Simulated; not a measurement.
# YPd₃, a slab in vacuum

```
Y Pd
1.0
     4.11382    0.00000    0.00000
    -0.02293    4.16946    0.00000
     0.00000    0.00000   31.47471
Y Pd
4 12
Cartesian
  0.0233 4.1122 10.7404
  0.0972 4.1519 14.8019
  0.0938 4.1164 18.8437
  0.1825 4.0782 22.9747
  2.0407 4.1177 8.5000
  2.1079 0.0668 12.7143
  2.1690 4.0776 16.8145
  2.2278 4.0436 21.0027
  2.1051 2.0523 10.5765
  2.1541 2.0744 14.7235
  2.2364 2.0451 18.8568
  2.3325 1.9481 22.9146
  0.0206 2.0782 8.5569
  0.1033 2.0376 12.7210
  0.1010 2.0590 16.8260
  0.1344 1.9831 20.9591
```

Single point with PBE, dipole correction along c, collinear spin. Cutoff 420 eV, PAW datasets, 5×4×1 Γ-centred k mesh, gaussian filling (width 0.0598 eV).

The state carries no moments; the state need not be the lowest.

**Question.** Which element gives electrons and which takes them?

**Answer.** Bader charges in e: Y +1.59 to +1.69, Pd -0.96 to -0.29. In the mean Y gives up most and Pd takes most.

**Question.** Describe some of the short contacts.

**Answer.** Pd–Pd at 2.74 Å: least valence density 0.32 e/Å³ and ELF 0.21 there. Y–Pd at 2.84 Å: least valence density 0.24 e/Å³ and ELF 0.14 there. Both are smooth PAW fields, read partly inside the augmentation spheres.

**Question.** Metal or insulator?

**Answer.** It is a metal, with about 10 states/eV a cell as the mean within 0.25 eV of the Fermi level, mostly Pd d (61 %) and Y d (18 %).

**Question.** Which atom feels the largest force, and which way?

**Answer.** The largest is on Y1: 1.20 eV/Å, components (0.03, 0.11, -1.20). It makes 135° with the line to a nearest neighbour, Pd6 at 2.85 Å, pointing away from it.

**Question.** What is the formation energy?

**Answer.** -0.64 eV an atom against the elements' usual phases (free molecules for gases, crystals otherwise, with no correction for O₂ or N₂), so it is bound against them; other compounds may still compete. Relaxing would lower it.

Origin: a slab in vacuum, so it need not be a known compound. Caveats: the exchange-correlation potential is rough where the density is thin; the k mesh is coarse if the cell is a metal; stress is the mean over slab and vacuum.

Run time: the run behind this (16 atoms in its input) took 7.9 min of wall time on 2 threads (processor not recorded). The program was a development build.
